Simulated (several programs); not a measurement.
# What each method gives for BiTeBr (Janus 1T monolayer)

BiTeBr as a Janus 1T monolayer, relaxed with r2SCAN in the unnamed code, was computed with several methods. The sheet's in-plane cell has a = 4.321 Å, b = 4.321 Å (γ = 120.0°), and its outermost atoms lie 3.55 Å apart along the normal. Bi has 3 Te at 3.04 Å and 3 Br at 3.08 Å; Te has 3 Bi at 3.04 Å; Br has 3 Bi at 3.08 Å. Simulation only: spin-unpolarised, and no claim that this is the phase found in nature.

```cif
data_structure
_symmetry_space_group_name_H-M 'P 1'
_symmetry_Int_Tables_number 1
_cell_length_a 4.3207
_cell_length_b 4.3207
_cell_length_c 30.5273
_cell_angle_alpha 90.000
_cell_angle_beta 90.000
_cell_angle_gamma 120.000
_cell_volume 493.54
loop_
_atom_site_label
_atom_site_type_symbol
_atom_site_fract_x
_atom_site_fract_y
_atom_site_fract_z
_atom_site_occupancy
Bi1 Bi 0.00000 0.00000 0.29565 1
Te1 Te 0.33333 0.66667 0.35248 1
Br1 Br 0.66667 0.33333 0.23632 1
```
Periodic in the plane only; c spans the vacuum.

Gaps and times are for a single point on this cell. Times are rough, from shared hosts (Arm Neoverse V1), and each method has its own mesh and cell size. PM6 (MOPAC), PM7 (MOPAC), GFN1-xTB (tblite), GFN2-xTB (tblite) treat a cluster of cells at its zone centre, which samples few k points: where these miss a band edge, the gap comes out too large for that reason alone. Gaps from k meshes are read at a limited set of points (mesh, symmetry points, PBE's band edges), so each method's own least gap may be somewhat smaller. xTB and the PM methods were fitted mostly to molecules, and can miss a solid's gap by electronvolts. Minimal bases can be far off for gaps. Times of the plane-wave rungs are withheld (a dash), since they come from other jobs, hosts and meshes; the meshes of hybrids and Hartree-Fock don't converge their gaps to the digits shown. GLLB-SC's gap includes the derivative discontinuity. d marks a direct gap, i an indirect one (no mark: not told apart).

```json
{"method": "PM6 (MOPAC)", "kind": "semi-empirical", "gap (eV)": "5.51", "atoms computed": "cluster", "processor time": "–"}
{"method": "PM7 (MOPAC)", "kind": "semi-empirical", "gap (eV)": "6.49", "atoms computed": "cluster", "processor time": "–"}
{"method": "GFN1-xTB (tblite)", "kind": "tight binding", "gap (eV)": "2.62", "atoms computed": "cluster", "processor time": "–"}
{"method": "GFN2-xTB (tblite)", "kind": "tight binding", "gap (eV)": "2.30", "atoms computed": "cluster", "processor time": "–"}
{"method": "PBE/single zeta (GPAW)", "kind": "small basis", "gap (eV)": "1.46 i", "atoms computed": "3", "processor time": "–"}
{"method": "light PBE (260 eV, its own mesh)", "kind": "light plane-wave", "gap (eV)": "1.64 i", "atoms computed": "3", "processor time": "7.1 s"}
{"method": "PBE", "kind": "semilocal", "gap (eV)": "1.62 i", "atoms computed": "3", "processor time": "–"}
{"method": "LDA", "kind": "semilocal", "gap (eV)": "1.50 i", "atoms computed": "3", "processor time": "–"}
{"method": "r2SCAN", "kind": "semilocal", "gap (eV)": "1.93 i", "atoms computed": "3", "processor time": "–"}
{"method": "GLLB-SC (GPAW)", "kind": "model potential", "gap (eV)": "2.75", "atoms computed": "3", "processor time": "–"}
{"method": "PBE+SOC", "kind": "semilocal", "gap (eV)": "0.83 i", "atoms computed": "3", "processor time": "–"}
{"method": "HSE06", "kind": "hybrid", "gap (eV)": "2.21 i", "atoms computed": "3", "processor time": "–"}
{"method": "PBE0", "kind": "hybrid", "gap (eV)": "2.83 i", "atoms computed": "3", "processor time": "–"}
{"method": "LC-ωPBE", "kind": "hybrid", "gap (eV)": "6.36 i", "atoms computed": "3", "processor time": "–"}
{"method": "r2SCAN0", "kind": "hybrid", "gap (eV)": "3.02 i", "atoms computed": "3", "processor time": "–"}
```

Against HSE06 (2.21 eV) the nearest gap at the points sampled is that of GFN2-xTB (tblite) (+0.09 eV) and the farthest that of PM7 (MOPAC) (+4.29 eV). HSE06 is only a yardstick of convenience, and nearness to it can be luck.

Only the rows marked +SOC include spin-orbit coupling.
